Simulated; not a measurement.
The Sr–Hf system

Computed with DFT PBE, scalar-relativistic, plane waves, PAW. All cells share a 420 eV cutoff and Γ-centred k meshes spaced at most about 0.3 Å⁻¹ (about 0.25 or finer for metals, 2π included). No spin polarisation.

Energies over the elements count from the elements' standard structures at the same level, with no fitted energy shifts.

These are static total energies at zero pressure. These runs have no spin–orbit coupling, which can matter for Hf.

Database cells and invented structures were relaxed alike (other known phases may be missing); the table has the lowest at each composition. The lowest database cell of Hf (-0.001) lies slightly below the reference, and the hull starts from that value.

```csv
phase,lowest structure,reached from,V (Å³/atom),ΔE_f (eV/atom),above hull (eV/atom),gap on mesh (eV)
Sr3Hf,P6_3/mmc (No. 194),Ni3Sn (D0_19) type (P6_3/mmc),41.0,0.611,0.611,0.00
Sr2Hf,P6_3/mmc (No. 194),2H molybdenite type (P6_3/mmc),36.4,0.572,0.573,0.00
SrHf,R-3m (No. 166),CuPt (L1_1) type (R-3m),30.4,0.754,0.754,0.00
SrHf2,P6/mmm (No. 191),AlB2 type (P6/mmm),27.6,0.720,0.721,0.00
SrHf3,Pm-3m (No. 221),Cu3Au (L1_2) type (Pm-3m),25.7,0.611,0.612,0.00
```

No compound lies below the elements; the nearest is Sr2Hf at 0.572 eV/atom.

Sr2Hf in this cell would release 0.57 eV/atom by parting into 66.7 % Sr + 33.3 % Hf (shares of atoms). Sr3Hf in this cell would release 0.61 eV/atom by parting into 75.0 % Sr + 25.0 % Hf (shares of atoms). SrHf3 in this cell would release 0.61 eV/atom by parting into 25.0 % Sr + 75.0 % Hf (shares of atoms). Some candidate types were left out of the draw beforehand, so a known form may be missing.
